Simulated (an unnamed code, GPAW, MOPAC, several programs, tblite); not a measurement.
# BAs (a single layer) from cheap methods to r2SCAN

Aim: run BAs as a single layer in vacuum through methods of unlike cost and see what each gets.

Method: no spin polarisation, static lattice; gaps from single points on the cell relaxed beforehand with r²SCAN, in MOPAC, tblite, GPAW, the unnamed code (versions at each run).

## (1) The structure to begin with

Symmetry: P-6m2, No. 187, hexagonal system. Conventional cell: a = 3.366 Å, b = 3.366 Å, c = 24.600 Å, α = 90.00°, β = 90.00°, γ = 120.00°. Around B (site symmetry -6m2) lie 3 As at 1.94 Å. Around As (site symmetry -6m2) lie 3 B at 1.94 Å.

Coordinates:

```
B As
1.0
     3.36571    0.00000    0.00000
    -1.68285    2.91479    0.00000
     0.00000    0.00000   24.60000
B As
1 1
Direct
  0.33333 0.66667 0.33333
  0.66667 0.33333 0.33334
```

The cell holds a single layer (honeycomb monolayer) with vacuum along c; the form is built, and need not be the compound's stable one.

**Question.** The methods are PM6, PM7, GFN1-xTB (tblite), GFN2-xTB (tblite), PBE/single-zeta, coarse PBE, GLLB-SC, PBE, r2SCAN. What gap does r2SCAN give on this cell, and which other methods (full PBE left aside) come nearest to r2SCAN and farthest in gap?

```
                                      quantity                                  value
                                        r2SCAN                            gap 0.98 eV
gap: nearest and farthest of the other methods  coarse PBE (-0.23 eV), PM7 (+1.60 eV)
```

**Reading.** For the gap, of the 6 methods compared (full PBE left aside), coarse PBE comes nearest to r2SCAN and PM7 is farthest. A minimal basis or a coarse cutoff and mesh shifts results by its own error, so closeness to r2SCAN can be chance. Cluster runs see only the k-points that fold onto the zone centre, so their gaps can miss the band edges. GLLB-SC is compared with its derivative discontinuity added. PM6 ended in an unphysical state and is left out of the comparison. CPU: 22 s (r2SCAN). r2SCAN is a yardstick, not the truth: it usually gives gaps below the measured ones.

Hardware used for the timed runs behind this: 1 to 2 threads of Arm Neoverse V1. The hosts were shared with other jobs. The unnamed code was a development build.
